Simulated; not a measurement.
Cu₂ZnSnS₄ built on the stannite prototype at its r2SCAN geometry, run in a plane-wave code at 4 levels of theory. The cell comes from a prototype generator: it can be a known phase or a hypothetical one. Spin polarisation is off.

The LDA input:
```yaml
crystal:
  lattice:
    - [-2.7021619596, 2.7021619596, 5.4272154584]
    - [2.7021619596, -2.7021619596, 5.4272154584]
    - [2.7021619596, 2.7021619596, -5.4272154584]
  atoms:
    - { symbol: Cu, position: [0.75, 0.25, 0.5] }
    - { symbol: Cu, position: [0.25, 0.75, 0.5] }
    - { symbol: Zn, position: [0.0, 0.0, 0.0] }
    - { symbol: Sn, position: [0.5, 0.5, 0.0] }
    - { symbol: S, position: [0.8904178857, 0.8904178857, 0.5151336511] }
    - { symbol: S, position: [0.1095821143, 0.6247157654, 0.0] }
    - { symbol: S, position: [0.6247157654, 0.1095821143, 0.0] }
    - { symbol: S, position: [0.3752842346, 0.3752842346, 0.4848663489] }
kpoints:
  mp_grid: { grid: [6, 6, 6] }
  band_path:
    path:
      - [0.0, 0.0, 0.0]
      - [0.0, 0.0, 0.5]
      - [0.25, 0.25, 0.25]
      - [0.0, 0.5, 0.0]
      - [0.5, 0.5, -0.5]
      - [0.3119738724, 0.6880261276, -0.3119738724]
      - [-0.3119738724, 0.3119738724, 0.3119738724]
      - [-0.1239477448, 0.1239477448, 0.5]
      - [0.5, 0.5, -0.1239477448]
    npoints: 1
hamiltonian:
  xc: lda
scf:
  occupations: { method: fermi_dirac, width: 0.02 }
  n_extra_bands: 6
output:
  forces: true
  stress: true
  eigenvalues: true
```

Main results, then, where recorded, the levels near the gap in eV from the Fermi energy (columns number the bands from 0), one row a point of the path (Γ, X, P, N, M, S, S₀, R, G):
```
Crystal: 8 atoms, lattice volume = 158.511 Å³
Symmetry: 8 space group operations
Space group: I-42m (ITA 121)
```
```
Basis set: ecut = 420 eV, 3075 PW (Γ)
Bands: 50, of which v1, the nominal top of the filled ones, is band 44 counted from 1 (43 counted from 0)
k-points: 30 of 216 (time reversal used)
Free energy (F): -25719.109821 eV
Internal energy: -25719.109457 eV  (E = F + TS)
E sigma→0 (E₀):  -25719.109639 eV
Entropy (-TS):   -0.000364 eV (-0.046 meV/atom)
Fermi energy:    7.946392 eV
--- Forces (eV/Å), atoms counted from 1 ---
  atom   1  Cu      0.00000      0.00000      0.00000
  atom   2  Cu      0.00000      0.00000      0.00000
  atom   3  Zn      0.00000      0.00000      0.00000
  atom   4  Sn      0.00000      0.00000      0.00000
  atom   5  S       0.09577      0.09577      0.24337
  atom   6  S       0.09577    -0.09577    -0.24337
  atom   7  S     -0.09577      0.09577    -0.24337
  atom   8  S     -0.09577    -0.09577      0.24337
--- Stress (GPa, compression-positive) ---
       -3.888319       0.000000       0.000000
        0.000000      -3.888319       0.000000
        0.000000       0.000000      -3.829820
  P = ⅓ Tr σ = -3.8688 GPa (-38.688 kbar)
```
```tsv
band_40	band_41	band_42	band_43	band_44	band_45	band_46
-1.713	-0.161	-0.050	-0.006	-0.006	1.800	2.968
-1.404	-0.561	-0.517	-0.430	0.393	2.421	2.594
-1.086	-1.086	-0.487	-0.462	0.678	2.242	3.413
-1.272	-1.211	-0.898	-0.818	1.563	3.024	3.364
-1.480	-1.393	-0.685	-0.685	1.154	1.830	1.830
-1.391	-1.342	-0.964	-0.568	1.469	2.284	3.149
-1.391	-1.342	-0.964	-0.568	1.469	2.284	3.149
-1.277	-0.789	-0.738	-0.474	0.707	2.785	2.881
-1.277	-0.789	-0.738	-0.474	0.707	2.785	2.881
```

With LDA the gap closes, the bands meeting at Γ.

r2SCAN. Against the first input these blocks differ (the band path and keys that only write files left aside):
```yaml
hamiltonian:
  xc: r2scan
```

```
Basis set: ecut = 500 eV, 3987 PW (Γ)
Bands: 50, of which v1, the nominal top of the filled ones, is band 44 counted from 1 (43 counted from 0)
k-points: 30 of 216 (time reversal used)
Free energy (F): -26254.623126 eV
Fermi energy:    8.326154 eV
--- Forces (eV/Å), atoms counted from 1 ---
  atom   1  Cu      0.00000      0.00000      0.00000
  atom   2  Cu      0.00000      0.00000      0.00000
  atom   3  Zn      0.00000      0.00000      0.00000
  atom   4  Sn      0.00000      0.00000      0.00000
  atom   5  S     -0.00037    -0.00037    -0.00015
  atom   6  S     -0.00037      0.00037      0.00015
  atom   7  S       0.00037    -0.00037      0.00015
  atom   8  S       0.00037      0.00037    -0.00015
--- Stress (GPa, compression-positive) ---
       -0.006690       0.000000       0.000000
        0.000000      -0.006690       0.000000
        0.000000       0.000000      -0.009017
  P = ⅓ Tr σ = -0.0075 GPa (-0.075 kbar)
```
```tsv
band_40	band_41	band_42	band_43	band_44	band_45	band_46
-1.771	-0.344	-0.175	-0.175	0.160	1.936	3.237
-1.538	-0.717	-0.668	-0.582	0.534	2.672	2.902
-1.197	-1.197	-0.638	-0.613	0.777	2.513	3.686
-1.351	-1.294	-1.009	-0.952	1.658	3.212	3.535
-1.588	-1.414	-0.804	-0.804	1.210	1.959	1.959
-1.462	-1.435	-1.082	-0.698	1.559	2.455	3.309
-1.462	-1.435	-1.082	-0.698	1.559	2.455	3.309
-1.395	-0.914	-0.856	-0.620	0.822	3.062	3.136
-1.395	-0.914	-0.856	-0.620	0.822	3.062	3.136
```

r2SCAN gives a direct gap of 0.33 eV at Γ. The mean stress is close to zero (-0.01 GPa).

Q: In the first input these blocks are replaced (the band path and keys that only write files left aside):
```yaml
kpoints:
  mp_grid: { grid: [4, 4, 4] }
hamiltonian:
  xc: hse06
```
What comes out?

A:
```
Basis set: ecut = 420 eV, 3075 PW (Γ)
Bands: 50, of which v1, the nominal top of the filled ones, is band 44 counted from 1 (43 counted from 0)
k-points: 13 of 64 (time reversal used)
Exchange kernel: α = 0.2500, screened, ω = 0.2079 Å⁻¹, Wigner–Seitz truncation, v(0) = 1046.4659 eV·Å³, q-mesh 4×4×4
hybrid outer 1: dexx = +6.233e-2 eV, tail = 2.69e-4 eV
hybrid outer 2: dexx = +3.738e-6 eV, tail = 1.51e-7 eV, Δε = 3.99e-3 eV, ΔF = 5.84e-3 eV/Å
hybrid outer 3: dexx = +5.408e-9 eV, tail = 1.42e-9 eV, Δε = 2.42e-4 eV, ΔF = 1.89e-4 eV/Å
Free energy (F): -26210.380535 eV
Fermi energy:    8.064077 eV
--- Forces (eV/Å), atoms counted from 1 ---
  atom   1  Cu      0.00000      0.00000      0.00000
  atom   2  Cu      0.00000      0.00000      0.00000
  atom   3  Zn      0.00000      0.00000      0.00000
  atom   4  Sn      0.00000      0.00000      0.00000
  atom   5  S     -0.17315    -0.17315    -0.30734
  atom   6  S     -0.17315      0.17315      0.30734
  atom   7  S       0.17315    -0.17315      0.30734
  atom   8  S       0.17315      0.17315    -0.30734
--- Stress (GPa, compression-positive) ---
        0.994401       0.000000       0.000000
        0.000000       0.994401       0.000000
        0.000000       0.000000       0.834715
  P = ⅓ Tr σ = 0.9412 GPa (9.412 kbar)
```
```tsv
band_40	band_41	band_42	band_43	band_44	band_45	band_46
-2.592	-0.690	-0.587	-0.587	0.573	2.318	3.801
-2.149	-1.203	-1.178	-1.085	0.981	3.187	3.457
-1.782	-1.782	-1.145	-1.118	1.237	3.013	4.238
-2.087	-1.963	-1.571	-1.496	2.198	3.683	4.045
-2.306	-2.155	-1.373	-1.373	1.659	2.360	2.360
-2.193	-2.158	-1.632	-1.244	2.082	2.910	3.791
-2.193	-2.158	-1.632	-1.244	2.082	2.910	3.791
-2.028	-1.492	-1.350	-1.134	1.268	3.608	3.687
-2.028	-1.492	-1.350	-1.134	1.268	3.608	3.687
```
With HSE06 the gap is 1.16 eV and direct, at Γ. With the atoms held, the mean pressure is +0.9 GPa (compression positive). (The program warns that its thresholds are loose for a hybrid's stress.)

Q: In the first input these blocks are replaced (the band path and keys that only write files left aside):
```yaml
kpoints:
  mp_grid: { grid: [4, 4, 4] }
hamiltonian:
  xc: pbe0
scf:
  occupations: { method: fixed }
  n_extra_bands: 6
```
What comes out?

A:
```
Basis set: ecut = 420 eV, 3075 PW (Γ)
Bands: 50, of which v1, the nominal top of the filled ones, is band 44 counted from 1 (43 counted from 0)
k-points: 13 of 64 (time reversal used)
hybrid outer 1: dexx = +9.471e-2 eV, tail = 3.14e-4 eV
hybrid outer 2: dexx = +6.834e-6 eV, tail = 2.06e-7 eV, Δε = 4.48e-3 eV, ΔF = 4.03e-3 eV/Å
hybrid outer 3: dexx = +9.337e-9 eV, tail = 2.14e-9 eV, Δε = 2.49e-4 eV, ΔF = 2.22e-4 eV/Å
Free energy (F): -26210.692693 eV
Fermi energy:    7.116513 eV
--- Forces (eV/Å), atoms counted from 1 ---
  atom   1  Cu      0.00000      0.00000      0.00000
  atom   2  Cu      0.00000      0.00000      0.00000
  atom   3  Zn      0.00000      0.00000      0.00000
  atom   4  Sn      0.00000      0.00000      0.00000
  atom   5  S     -0.18063    -0.18063    -0.33176
  atom   6  S     -0.18063      0.18063      0.33176
  atom   7  S       0.18063    -0.18063      0.33176
  atom   8  S       0.18063      0.18063    -0.33176
--- Stress (GPa, compression-positive) ---
        0.782999       0.000000       0.000000
        0.000000       0.782999       0.000000
        0.000000       0.000000       0.608913
  P = ⅓ Tr σ = 0.7250 GPa (7.250 kbar)
```
```tsv
band_40	band_41	band_42	band_43	band_44	band_45	band_46
-2.040	-0.098	0.000	0.000	1.815	3.599	5.097
-1.586	-0.632	-0.614	-0.518	2.254	4.477	4.743
-1.225	-1.225	-0.580	-0.553	2.517	4.299	5.538
-1.535	-1.409	-1.004	-0.933	3.503	4.976	5.346
-1.751	-1.607	-0.813	-0.813	2.955	3.640	3.640
-1.649	-1.604	-1.067	-0.676	3.384	4.190	5.092
-1.649	-1.604	-1.067	-0.676	3.384	4.190	5.092
-1.465	-0.933	-0.777	-0.567	2.540	4.899	4.985
-1.465	-0.933	-0.777	-0.567	2.540	4.899	4.985
```
With PBE0 the gap is 1.81 eV and direct, at Γ. The mean pressure at these positions is +0.7 GPa, compression counted positive. The stress of a hybrid is loosely converged here.

The hybrids run on coarser meshes, which limits their stresses and small splittings of levels.

Totals of different functionals can't be compared.

No spin-orbit coupling is included; it can move band edges with weight on the heavy atoms by tenths of an eV.

The meshes of the hybrids are coarse, so their gaps aren't converged to the digits shown.

Wall times with 8 atoms in the input: LDA single point, 4.7 s; PBE band structure, 8.3 s; r2SCAN single point, 11 s; PBE relaxation, 20 s; r2SCAN relaxation, 36 s; HSE06 single point, 2.1 min; PBE0 single point, 2.1 min. They ran on 4 threads of Intel Xeon 6975P-C (Granite Rapids). Launch command: `dft run input.yaml --threads 4 --pin off --max-ram 7372MiB --backend cpu --events-out ev --progress --plain --runs-dir out`. The times give a sense of scale, and aren't a controlled comparison. The hosts were shared with other jobs. The program was a development build.
